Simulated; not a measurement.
**ScTe: how the settings move a relaxation**

Aim: see which settings change the result for ScTe, by how much, and at what cost.

The COD entry's cell or inner coordinates are ideal or old and differ from later refinements, so a difference from it is no clean test against experiment.

Computed with an electronic-structure code (reference: DFT, PBEsol, PAW with the program's default frozen-core files, scalar-relativistic; relaxation of cell and atoms, unless a step's input says otherwise).

2 further runs of the same task are left out: 1 that didn't finish, 1 set aside as unsound or not needed. Runs told in other sessions of the task aren't counted.

## 1. The structure to begin with

Symmetry: P6_3/mmc, No. 194, hexagonal system. The conventional cell has a = 4.122 Å, b = 4.122 Å, c = 6.735 Å, α = 90.00°, β = 90.00°, γ = 120.00°. Sc (site symmetry -3m) has 6 Te at 2.92 Å in its first shell of neighbours. Around Te (site symmetry -6m2) lie 6 Sc at 2.92 Å.

As a file:

```cif
data_structure
_symmetry_space_group_name_H-M 'P6_3/mmc'
_symmetry_Int_Tables_number 194
_cell_length_a 4.1220
_cell_length_b 4.1220
_cell_length_c 6.7350
_cell_angle_alpha 90.000
_cell_angle_beta 90.000
_cell_angle_gamma 120.000
_cell_volume 99.10
loop_
_atom_site_label
_atom_site_type_symbol
_atom_site_symmetry_multiplicity
_atom_site_Wyckoff_symbol
_atom_site_fract_x
_atom_site_fract_y
_atom_site_fract_z
_atom_site_occupancy
Sc1 Sc 2 a 0.00000 0.00000 0.00000 1
Te1 Te 2 c 0.33333 0.66667 0.25000 1
```

## 2. Baseline

The input, input.yaml:

```yaml
crystal:
  lattice:
    - [4.122, 0.0, 0.0]
    - [-2.061, 3.5697567144, 0.0]
    - [0.0, 0.0, 6.735]
  atoms:
    - { symbol: Sc, position: [0.0, 0.0, 0.0] }
    - { symbol: Sc, position: [0.0, 0.0, 0.5] }
    - { symbol: Te, position: [0.333333333333, 0.666666666667, 0.25] }
    - { symbol: Te, position: [0.666666666667, 0.333333333333, 0.75] }
kpoints:
  mp_grid: { grid: [8, 8, 4] }
scf:
  occupations: { method: fermi_dirac, width: 0.1 }
hamiltonian:
  xc: pbesol
  pseudopotentials: { kind: paw }
relax:
  f_tol: 0.002
  max_steps: 80
  cell: {}
output:
  forces: true
  stress: true
```

The run is started by

```sh
$ dft run input.yaml --threads 1 --pin off --max-ram 3072MiB --backend cpu --events-out ev --progress --plain --runs-dir out
```

## 3. Variant: scf.algorithm direct_min

input.yaml, as its differences from that of step 2:

```diff
@@ -14,2 +14,3 @@
   occupations: { method: fermi_dirac, width: 0.1 }
+  algorithm: direct_min
 hamiltonian:
```

What does the calculation give? Wanted: for each run, ending; energy change; pressure; gap; force.

As calculated:

```tsv
run	ending	energy change	pressure (GPa)	gap (eV)	force (eV/Å)	cycles	time
reference	converged	0	0.0	0.00	0.00	39	28 s
1: scf.algorithm direct_min	converged	0.0 meV/atom	0.0	0.00	0.00	28	75 s
```

**Reading.** The changed solver doesn't alter the result here (within 0.5 meV/atom). Cost: 28 SCF cycles against 39, 75 s against 28 s.

Hardware used for the timed runs behind this: one thread of Intel Xeon Platinum 8488C (Sapphire Rapids). The hosts were shared, and the program was a development build.
